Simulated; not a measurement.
## Ca4As2O: relaxation

Run with:

```bash
dft run input.yaml --threads 2 --pin off --max-ram 3584MiB --backend cpu --events-out ev --progress --plain --runs-dir out
```

input.yaml:

```yaml
crystal:
  lattice:
    - [0.0, 4.607801, 0.0]
    - [4.607801, 0.0, 0.0]
    - [2.3039, 2.3039, -7.784774]
  atoms:
    - { symbol: O, position: [0.5, 0.5, 0.0] }
    - { symbol: As, position: [0.1356, 0.1356, 0.7288] }
    - { symbol: As, position: [0.8644, 0.8644, 0.2712] }
    - { symbol: Ca, position: [0.3261, 0.3261, 0.3478] }
    - { symbol: Ca, position: [0.6739, 0.6739, 0.6522] }
    - { symbol: Ca, position: [0.5, 0.0, 0.0] }
    - { symbol: Ca, position: [0.0, 0.5, 0.0] }
  symmetry: { tolerance: 0.0003 }
kpoints:
  mp_grid: { grid: [6, 6, 6], shift: [0, 0, 0] }
magnetization:
  spin_polarized: false
scf:
  occupations: { method: methfessel_paxton, width: 0.051 }
  lower_state_search: "off"
hamiltonian:
  pseudopotentials: { kind: paw }
  xc: r2scan
basis:
  ecutwfc: 500
  fft_grid_basis: typed
relax:
  max_steps: 60
  cell: { p_target: 0.0 }
output:
  forces: true
  stress: true
  eigenvalues: true
  bader: true
  populations: true
  elf: true
  write_potential: true
  volumetric_format: npy
  dos:
    e_range: [-12, 8]
    de: 0.05
    projected: { site_lists: { As: [As], Ca: [Ca], O: [O] } }
  write_density: true
checkpoint:
  read: saved_state
```

Origin of the cell: a known structure type with other elements, at an estimated volume, so it need not be a known compound.

The saved state is a converged single point of the same cell.

Steps («new basis» is an SCF on plane waves selected anew at the same cell):

```
step  ΔF (meV/atom)  max force component (eV/Å)  P (GPa)  volume (Å³)  SCF iterations   step was
   1            0.0                       0.212    -2.46       165.28               7   accepted
   2           -5.1                       0.314     1.09       155.40               8   accepted
   3           -9.8                       0.094     0.12       157.95               7   accepted
   4          -10.0                       0.004    -0.02       158.24               5   accepted
   5          -10.0                       0.002     0.00       158.21               6   accepted
   6           -9.8                       0.002     0.00       158.21               5  new basis
```

Step 1, with forces in eV/Å:

```xyz
7
Lattice="0.000 4.608 0.000 4.608 0.000 0.000 2.304 2.304 -7.785" Properties=species:S:1:pos:R:3:forces:R:3 pbc="T T T" step=1
O     2.304    2.304    0.000    0.000    0.000    0.000
As    2.304    2.304   -5.674    0.000    0.000    0.104
As    4.608    4.608   -2.111    0.000    0.000   -0.104
Ca    2.304    2.304   -2.708    0.000    0.000    0.212
Ca    4.608    4.608   -5.077    0.000    0.000   -0.212
Ca    0.000    2.304    0.000    0.000    0.000    0.000
Ca    2.304    0.000    0.000    0.000    0.000    0.000
```

Step 2, with forces in eV/Å:

```xyz
7
Lattice="0.000 4.511 0.000 4.511 0.000 0.000 2.255 2.255 -7.638" Properties=species:S:1:pos:R:3:forces:R:3 pbc="T T T" step=2
O     2.255    2.255    0.000    0.000    0.000    0.000
As    2.255    2.255   -5.503    0.000    0.000   -0.314
As    4.511    4.511   -2.135    0.000    0.000    0.314
Ca    2.255    2.255   -2.570    0.000    0.000   -0.266
Ca    4.511    4.511   -5.068    0.000    0.000    0.266
Ca    0.000    2.255    0.000    0.000    0.000    0.000
Ca    2.255    0.000    0.000    0.000    0.000    0.000
```

Step 3, with forces in eV/Å:

```xyz
7
Lattice="0.000 4.537 0.000 4.537 0.000 0.000 2.269 2.269 -7.672" Properties=species:S:1:pos:R:3:forces:R:3 pbc="T T T" step=3
O     2.269    2.269    0.000    0.000    0.000    0.000
As    2.269    2.269   -5.581    0.000    0.000    0.094
As    4.537    4.537   -2.091    0.000    0.000   -0.094
Ca    2.269    2.269   -2.632    0.000    0.000    0.024
Ca    4.537    4.537   -5.040    0.000    0.000   -0.024
Ca    0.000    2.269    0.000    0.000    0.000    0.000
Ca    2.269    0.000    0.000    0.000    0.000    0.000
```

Step 6, with forces in eV/Å:

```xyz
7
Lattice="0.000 4.535 0.000 4.535 0.000 0.000 2.268 2.268 -7.693" Properties=species:S:1:pos:R:3:forces:R:3 pbc="T T T" step=6
O     2.268    2.268    0.000    0.000    0.000    0.000
As    2.268    2.268   -5.584    0.000    0.000   -0.002
As    4.535    4.535   -2.108    0.000    0.000    0.002
Ca    2.268    2.268   -2.635    0.000    0.000   -0.002
Ca    4.535    4.535   -5.058    0.000    0.000    0.002
Ca    0.000    2.268    0.000    0.000    0.000    0.000
Ca    2.268    0.000    0.000    0.000    0.000    0.000
```

```yaml
Free_energy_lowered_by: 9.8 meV/atom
Volume_change: -4.28 %
Final_pressure: 0.00 GPa
Relaxation_steps_listed: 6
```

Caveats: the relaxation held the start's symmetry, so the end may be a saddle point.

The run took 130 s of wall time on 2 CPU thread(s) of a shared host, from a saved density.
